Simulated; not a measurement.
This ScTe3H structure is the end of a relaxation. The cell was found from a structure generator's guess, not taken from experiment.

Level of theory: DFT PBE, scalar-relativistic, plane waves, PAW. Cutoff 420 eV, Γ-centred mesh, Gaussian smearing, no spin polarisation.

```
Sc Te H
1.0
     4.06025    0.00000    0.00000
     0.00000    4.06025    0.00000
     0.00000    0.00000   16.47801
Sc Te H
2 6 2
Direct
  0.00000 0.00000 0.00000
  0.00000 0.00000 0.50000
  0.50000 0.50000 0.00000
  0.50000 0.50000 0.50000
  0.00000 0.50000 0.14763
  0.00000 0.50000 0.65390
  0.50000 0.00000 0.34610
  0.50000 0.00000 0.85237
  0.50000 0.50000 0.32496
  0.50000 0.50000 0.67504
```

Energies over the elements count from the elements' standard structures at the same level (H₂ as a molecule), with no fitted energy shifts.

Question: What space group does it have?

Answer: P-4m2 (No. 115). Conventional cell: a = 4.060 Å, c = 16.478 Å. Around Sc on its first site lie 4 Te at 2.87 Å and 4 Te at 3.17 Å; Sc on its second site has 4 Te at 2.87 Å and 4 Te at 3.25 Å; around Te on a site of symmetry -4m2 lie 4 Sc at 2.87 Å and 4 Te at 3.17 Å; H is surrounded by 2 Te at 2.06 Å, 1 Te at 2.88 Å and 2 Te at 3.56 Å; 3 more sites not described.

Question: What is its formation energy per atom?

Answer: −0.20 eV/atom. A negative formation energy is needed for stability but isn't enough: competing phases decide.

Question: Is it a metal?

Answer: Yes, bands cross the Fermi level on the 10×10×4 mesh.

The last run used a 10×10×4 mesh (in the run's order of axes) for its 10-atom cell and Gaussian smearing of 0.10 eV. Weakly bound directions are ill-defined at this level, which has no dispersion term. These runs have no spin–orbit coupling, which can matter for Te. The reference form of Te is held partly by dispersion forces, which this level lacks. With hydrogen, zero-point motion can shift formation energies by some tens of meV/atom. Symmetry constrained the relaxation, so the result can be a saddle point.

Wall-clock times with 10 atoms in the input, where recorded: PBE single point (2 runs), 17 to 48 s each; PBE cell relaxation (2 runs), 12 to 21 min each. They ran on one thread of Arm Neoverse V1. Launch command: `dft run input.yaml --threads 1 --pin off --max-ram 2560MiB --backend cpu --events-out ev --progress --plain --runs-dir out`. This isn't a like-for-like benchmark. The hosts were shared, and the program was a development build.
